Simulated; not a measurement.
Theory: DFT PBE, scalar-relativistic, plane waves, PAW. All cells share a 420 eV cutoff and Γ-centred k meshes spaced at most about 0.3 Å⁻¹ (about 0.25 or finer for metals, 2π included). No spin polarisation.

Each guess is relaxed in cell and atoms at zero pressure, on a coarse mesh first where it starts far from rest and then on a converged one. The steps can't lower the symmetry of the start, but it can rise. Energies are static (0 K, no zero-point motion).

Two unrelaxed guesses for NaCuH₃:

Guess 1.

```
Na Cu H
1.0
     6.05443    0.00000    0.00000
    -3.02721    5.24329    0.00000
     0.00000    0.00000    5.08572
Na Cu H
2 2 6
Direct
  0.33333 0.66667 0.75000
  0.66667 0.33333 0.25000
  0.00000 0.00000 0.00000
  0.00000 0.00000 0.50000
  0.83333 0.66667 0.75000
  0.33333 0.16667 0.75000
  0.83333 0.16667 0.75000
  0.16667 0.33333 0.25000
  0.66667 0.83333 0.25000
  0.16667 0.83333 0.25000
```

Guess 2.

```
Na Cu H
1.0
     3.43902    0.00000    0.00000
    -1.71951    2.97828    0.00000
     0.00000    0.00000   10.80417
Na Cu H
2 2 6
Direct
  0.00000 0.00000 0.50000
  0.00000 0.00000 0.00000
  0.66667 0.33333 0.75000
  0.33333 0.66667 0.25000
  0.33333 0.66667 0.41548
  0.66667 0.33333 0.91548
  0.66667 0.33333 0.58452
  0.33333 0.66667 0.08452
  0.00000 0.00000 0.25000
  0.00000 0.00000 0.75000
```

Question: Which guess leads to the lower structure, and by how much?

Answer: Guess 1 ends lower, by 49 meV/atom. Guess 1: P6_3/mmc at 16.1 Å³/atom → P6_3/mmc (hexagonal perovskite (2H) type) at 10.4 Å³/atom; Guess 2: P6_3/mmc at 11.1 Å³/atom → P6_3/mmc at 10.0 Å³/atom. Counting H atoms around Cu and Na (those within 1.25 times the shortest such distance or 1.15 times the sum of covalent radii; a plus sign parts nearer from farther groups), the end of guess 1 has Na 6+6, Cu 6 and the end of guess 2 has Na 6+2, Cu 2. End of guess 1. Conventional cell: a = 5.075 Å, c = 4.643 Å. Na has 6 H at 2.54 Å, 6 H at 2.84 Å and 6 Cu at 3.15 Å; around Cu lie 6 H at 1.74 Å, 2 Cu at 2.32 Å and 6 Na at 3.15 Å; H has 2 Cu at 1.74 Å, 2 H at 2.26 Å, 2 Na at 2.54 Å, 4 H at 2.66 Å, 2 H at 2.82 Å and 2 Na at 2.84 Å. End of guess 2. Conventional cell: a = 3.333 Å, c = 10.369 Å. Na has 6 H at 2.19 Å, 2 H at 2.59 Å and 6 Cu at 3.23 Å; Cu is surrounded by 2 H at 1.54 Å, 3 H at 1.92 Å and 6 Na at 3.23 Å; H on a site of symmetry 3m has 1 Cu at 1.54 Å and 3 Na at 2.19 Å; 1 more site not described.

Ends held by symmetry can be saddle points. Neither end is the lowest form computed: that has the cubic perovskite type, space group Pm-3m (No. 221) and lies 66 meV/atom below the better end. Even the lowest of the cells shown lies +0.04 eV/atom against the elements. With hydrogen, zero-point motion can shift such differences by 10 meV/atom or more. Some types were kept out of the candidates beforehand, so the set may lack a known form.
